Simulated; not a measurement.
All numbers below come from DFT PBE, scalar-relativistic, plane waves, PAW, and for the lanthanide a 4f-in-core norm-conserving potential. Settings: cutoff 690 eV, Γ-centred meshes spaced at most about 0.3 Å⁻¹, and about 0.25 Å⁻¹ or finer for metals (2π included), Gaussian smearing. No spin polarisation.

These are static total energies at zero pressure.

**Question.** Which of these relaxed structures of SmO5 is the lowest in energy?
A.

```cif
data_structure
_symmetry_space_group_name_H-M 'P-6m2'
_symmetry_Int_Tables_number 187
_cell_length_a 3.9189
_cell_length_b 3.9189
_cell_length_c 6.2797
_cell_angle_alpha 90.000
_cell_angle_beta 90.000
_cell_angle_gamma 120.000
_cell_volume 83.52
loop_
_atom_site_label
_atom_site_type_symbol
_atom_site_symmetry_multiplicity
_atom_site_Wyckoff_symbol
_atom_site_fract_x
_atom_site_fract_y
_atom_site_fract_z
_atom_site_occupancy
Sm1 Sm 1 f 0.66667 0.33333 0.50000 1
O1 O 2 i 0.66667 0.33333 0.89987 1
O2 O 1 a 0.00000 0.00000 0.00000 1
O3 O 2 g 0.00000 0.00000 0.37197 1
```

B.

```cif
data_structure
_symmetry_space_group_name_H-M 'P6/mmm'
_symmetry_Int_Tables_number 191
_cell_length_a 3.9180
_cell_length_b 3.9180
_cell_length_c 5.7970
_cell_angle_alpha 90.000
_cell_angle_beta 90.000
_cell_angle_gamma 120.000
_cell_volume 77.07
loop_
_atom_site_label
_atom_site_type_symbol
_atom_site_symmetry_multiplicity
_atom_site_Wyckoff_symbol
_atom_site_fract_x
_atom_site_fract_y
_atom_site_fract_z
_atom_site_occupancy
Sm1 Sm 1 a 0.00000 0.00000 0.00000 1
O1 O 2 c 0.33333 0.66667 0.00000 1
O2 O 3 g 0.50000 0.00000 0.50000 1
```

C.

```cif
data_structure
_symmetry_space_group_name_H-M 'P6/mmm'
_symmetry_Int_Tables_number 191
_cell_length_a 4.4775
_cell_length_b 4.4775
_cell_length_c 4.4230
_cell_angle_alpha 90.000
_cell_angle_beta 90.000
_cell_angle_gamma 120.000
_cell_volume 76.79
loop_
_atom_site_label
_atom_site_type_symbol
_atom_site_symmetry_multiplicity
_atom_site_Wyckoff_symbol
_atom_site_fract_x
_atom_site_fract_y
_atom_site_fract_z
_atom_site_occupancy
Sm1 Sm 1 a 0.00000 0.00000 0.00000 1
O1 O 1 b 0.00000 0.00000 0.50000 1
O2 O 4 h 0.33333 0.66667 0.15122 1
```

**Answer.** C. The next of these, A, lies 0.61 eV/atom higher. Forms: C P6/mmm; A P-6m2; B P6/mmm. Counting O atoms around Sm (those within 1.25 times the shortest such distance or 1.15 times the sum of covalent radii, 1.27 where that leaves under three; a plus sign parts nearer from farther groups): C has Sm 2+12; A has Sm 8; B has Sm 6. C holds O–O pairs (shortest 1.34 Å, as in superoxide); A holds O–O pairs (shortest 1.26 Å, as in O₂) (bonds between like non-metal atoms; other contacts aren't counted). All come from invented guesses.

No dispersion correction is applied, so the spacing and binding between layers, chains or molecules are poorly described (P6/mmm at 12.8 Å³/atom), and this can change margins and order among such cells. In P6/mmm at 12.8 Å³/atom, P-6m2 an odd number of valence electrons (the lanthanide is held trivalent, its 4f shell in the core) allows no gap without spin; another valence of the lanthanide, a larger cell or a magnetic state could open one. Cells relaxed within their symmetry can be saddle points. Some types were kept out of the candidates beforehand, so the set may lack a known form.

The lanthanide is trivalent by construction, without f bands, f moments or other valences.
